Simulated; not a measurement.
An input:

```yaml
crystal:
  lattice:
    - [-1.4561002645, 1.4561002645, 1.4561002645]
    - [1.4561002645, -1.4561002645, 1.4561002645]
    - [1.4561002645, 1.4561002645, -1.4561002645]
  atoms:
    - { symbol: Mn, position: [0.0, 0.0, 0.0] }
hamiltonian:
  xc: rpbe
  pseudopotentials:
    kind: paw
    paw:
      Mn: "pseudopotentials/Mn.paw"
basis:
  ecutwfc: 420
  fft_grid_basis: typed
kpoints:
  mp_grid: { grid: [18, 18, 18], shift: [0, 0, 0] }
magnetization:
  spin_polarized: false
scf:
  occupations: { method: fermi_dirac, width: 0.1 }
  lower_state_search: "off"
output:
  stress: true
```

and its output:

```
Engine: dft, aarch64-unknown-linux-gnu
Pseudopotentials: kind: paw
Pseudopotential: Mn, paw, valence charge 15, recommended cutoff 420 eV (normal) 
Functional definition: RPBE
  parameter kappa = 0.804
  parameter beta = 0.06672455060314922
  exchange = rpbe_x(kappa = kappa, mu = beta*pi^2/3)
  correlation = pbe_c(beta = beta)
Crystal: 1 atoms, lattice volume = 12.349 Å³
Basis set: ecut = 420 eV, 225 PW (Γ)
Bands: 12, of which v1, the nominal top of the filled ones, is band 8 counted from 1 (7 counted from 0)
Symmetry: 48 space group operations
Space group: Im-3m (ITA 229), of the structure as read, at distance tolerance 2.3e-5 Å
k-points: 195 of 5832
Non-local potential: Mn, projectors of the file, l = 0: 3, l = 1: 2, l = 2: 3, l = 3: 1
PAW form: soft (Blöchl's): semilocal exchange-correlation on the pseudo side does not see the compensation charge
PAW frozen core: Mn, regenerated for the run's functional, and the local potential with it (the file was generated under x = pbe(κ = 0.804, μ = 0.2195149727645171), c = pbe(β = 0.06672455060314922))
PAW one-centre angular grid: Mn, 590 points (default); XC on 64 Gauss nodes
Initial density: superposition of atomic densities (neutral atoms: chi_scale 0, normalization atom), corrected by the library's trained network
Initial wavefunctions: pseudopotential atomic-orbital guess
Functional: x = rpbe, c = pbe(β = 0.06672455060314922)
SCF iter   1: F=—  HF=-3903.208117 eV  |F-HF|=—  |Δ(HF+E_count)|=         —  Δρ=4.14e-3  dr2=9.55e-4  ethr=1.77e-3  ⟨swp⟩=4.0  Hψ=10973  notcnv=0
SCF iter   2: F=—  HF=-3903.208027 eV  |F-HF|=—  |Δ(HF+E_count)|=   8.94e-5  Δρ=1.21e-3  dr2=3.50e-5  ethr=6.37e-6  ⟨swp⟩=1.4  Hψ=4252  notcnv=0
SCF iter   3: F=—  HF=-3903.208071 eV  |F-HF|=—  |Δ(HF+E_count)|=   4.31e-5  Δρ=4.13e-4  dr2=3.66e-6  ethr=2.33e-7  ⟨swp⟩=2.1  Hψ=3302  notcnv=0
iter 4 did not close the SCF: its close was put off for the readings that it lacked (scf_convergence_deferred on its scf_iter line)
SCF iter   4: F=-3903.208077 eV  HF=-3903.208077 eV  |F-HF|=4.12e-10  |Δ(HF+E_count)|=   6.70e-6  Δρ=6.71e-6  dr2=2.14e-9  ethr=2.44e-8  ⟨swp⟩=2.4  Hψ=3534  notcnv=0
iter 5 did not close the SCF: its close was put off for the readings that it lacked (scf_convergence_deferred on its scf_iter line)
SCF iter   5: F=-3903.208077 eV  HF=-3903.208077 eV  |F-HF|=3.73e-11  |Δ(HF+E_count)|=   2.43e-9  Δρ=1.13e-6  dr2=3.29e-11  ethr=1.43e-11  ⟨swp⟩=2.2  Hψ=3804  notcnv=0
SCF iter   6: F=-3903.208077 eV  HF=-3903.208077 eV  |F-HF|=9.09e-13  |Δ(HF+E_count)|=  4.59e-11  Δρ=1.31e-7  dr2=9.46e-13  ethr=1.00e-12  ⟨swp⟩=1.6  Hψ=5633  notcnv=0
SCF 1 converged in 6 iterations: F = -3903.208077 eV  dr2 = 9.46e-13
SCF converged after 6 iterations
Free energy (F): -3903.208077 eV
Harris-Foulkes:  -3903.208077 eV  (|F-HF|=9.09e-13)
Internal energy: -3903.121961 eV  (E = F + TS)
E sigma→0 (E₀):  -3903.165019 eV
Entropy (-TS):   -0.086116 eV (-86.116 meV/atom)
Fermi energy:    17.615907 eV
--- Per-component energies (eV) ---
  E_band       = -200.591884
  E_kinetic    = 304.112109
  E_local      = -1705.430641  (includes V_loc(G=0)·N_el)
  E_nonlocal   = 236.518126
  E_hartree    = 701.706528
  E_xc         = -114.191687
  E_vxc        = -146.015861  (∫ρ·V_xc dr)
  E_paw        = -1301.402396  (= ΣΔE_a)
  E_vpaw       = -293.188710  (= ΣTr[D̂ρ^β])
  E_aug_tail   = -0.000009  (compensation charges beyond the density's cutoff)
  E_ewald      = -2024.384304
  E_core_change = -0.049688  (= ΣΔE_core)
  E_smearing   = -0.086116  (= −TS)
  E_closure    = 0.000000  (closes the sum)
  Σ components = -3903.208077   (vs F -3903.208077, Δ=0.00e0)
--- Stress (GPa, compression-positive) ---
      -22.659244       0.000000      -0.000000
       -0.000000     -22.659244       0.000000
        0.000000       0.000000     -22.659244
  P = ⅓ Tr σ = -22.6592 GPa (-226.592 kbar)
```

Cost: the RPBE equation of state behind this took 1.6 s (wall time) on 2 threads (processor not recorded). The program was a development build.
